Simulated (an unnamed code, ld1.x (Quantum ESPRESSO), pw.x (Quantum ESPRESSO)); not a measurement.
**Zr (Z = 40): does the RRKJ potential hold in the solid?**

Zr, norm-conserving RRKJ (Kleinman–Bylander form), made with ld1.x (Quantum ESPRESSO) 7.5 (LDA (PW92), scalar-relativistic). Core [Kr], reference 4d2 5s2 5p0. Waves: 5p (bound, empty): rc 3.85 bohr; 4d (bound): rc 1.90 bohr; 5s (bound): rc 3.15 bohr. Local part: the s channel. Core correction: a·sin(br)/r model core, default radius (core density twice the valence density).

Crystal test: fcc Zr in pw.x 7.5, no spin, 13³ k-points, Fermi–Dirac smearing 0.01 Ry, cutoffs 50/200 Ry. The reference is all-electron LAPW (unnamed code) with the same functional, mesh and smearing; V0 and B0 come from Birch–Murnaghan fits to the pressures at five volumes. Errors are pseudo minus all-electron; Δ is the rms difference of the E(V) curves that follow from these fits, minima aligned, over ±6 % about the mean V0. Mesh and smearing are coarse, so the numbers serve the comparison and aren't converged zero-temperature values; the lattice is a test structure that the element need not adopt.

```csv
V (Å³/atom),P all-electron (GPa),P pseudo (GPa)
20.529,5.71,12.48
21.069,2.78,8.88
21.609,0.14,5.65
22.149,-2.23,2.74
22.689,-4.36,0.12
```

All-electron: a0 = 4.424 Å (V0 = 21.64 Å³/atom), B0 = 99.5 GPa.

Pseudopotential: mean pressure error (GPa): +5.56. The pressure does not cross zero within the volumes sampled, so no fit is given. The largest radius (3.85 bohr) exceeds half the bond length (2.95 bohr), so the spheres overlap, which is one possible source of error among others. This is a poor potential for the solid.

Question: At the middle volume, how do free energy and pressure move when the wave cutoff is lowered (ecutrho kept at four times it)?

Answer:

```json
{"cutoff (Ry)": "22", "shift of F (meV/atom)": "+348.2", "shift of P (GPa)": "-11.10"}
{"cutoff (Ry)": "30", "shift of F (meV/atom)": "+18.3", "shift of P (GPa)": "-1.15"}
{"cutoff (Ry)": "40", "shift of F (meV/atom)": "+1.2", "shift of P (GPa)": "+0.03"}
```

The run at the middle volume (84 k-points, 8 iterations) took about 9.2 s on one core of a shared host (Neoverse-V1, 32 threads, 247 GiB, load 11).
